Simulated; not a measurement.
Calculated ¹¹⁹Sn Mössbauer parameters for Sn2S3 at a changed volume

Cell: a structure deposited in the COD, relaxed with PBE at fixed cell and then changed (volume scaled by 0.94, ions relaxed).

Space group Pnma (No. 62); a = 8.6831, b = 3.6705, c = 13.7338 Å.

```
site  Wyckoff  site symmetry       x       y       z
 Sn1       4c            .m.  0.1688  0.2500  0.9454
 Sn5       4c            .m.  0.5021  0.7500  0.8276
  S9       4c            .m.  0.2928  0.2500  0.7809
 S13       4c            .m.  0.9788  0.7500  0.8898
 S17       4c            .m.  0.3467  0.7500  0.0073
```

One atom of each set is listed.

The numbers come from a DFT calculation (PBE, plane waves and PAW, scalar-relativistic, 420 eV cutoff, Γ-centred 4×9×3 k-points, Fermi–Dirac smearing 0.02 eV).

Isomer shifts (against SnO₂) follow from the electron density at the nucleus, δ = α(ρ − ρ₀), with α = 0.099 mm s⁻¹ a₀³ and ρ₀ = 183191.44 a₀⁻³ from a line fitted to 8 measured compounds at this level of theory (rms miss 0.12 mm/s). ΔE_Q = ½eQV_zz(1 + η²/3)^½ with Q = -0.132 b for the 23.9 keV state.

Question: Where do the absorption lines lie?

Answer: Sn1 (4 atoms a cell): δ = 1.12, |ΔE_Q| = 0.14 mm/s, a doublet too narrow to resolve, seen as one line at 1.12 mm/s; Sn5 (4 atoms a cell): δ = 3.55, |ΔE_Q| = 1.01 mm/s, a doublet at 3.05 and 4.06 mm/s.

Without spin–orbit coupling (the program notes it for Sn) the gradients can shift by some per cent, and by up to a factor of two, as the program warns. With a gap of 0.3 eV on this mesh, the gradients can still move by some per cent as the k-mesh gets denser. At this changed cell the PBE pressure is 5 GPa. Shifts outside the range of the fitted compounds (-0.5 to 3.2 mm/s for Sn) are extrapolations.

The relaxation (7 steps) took 2.7 min of wall time (11 min of CPU time) and 2.1 GiB at its peak, on 4 threads of Arm Neoverse V1 (aarch64; 8 cores open to the job, memory cap 8.0 GiB, no GPU), a shared host with a load of 0.7 a core.
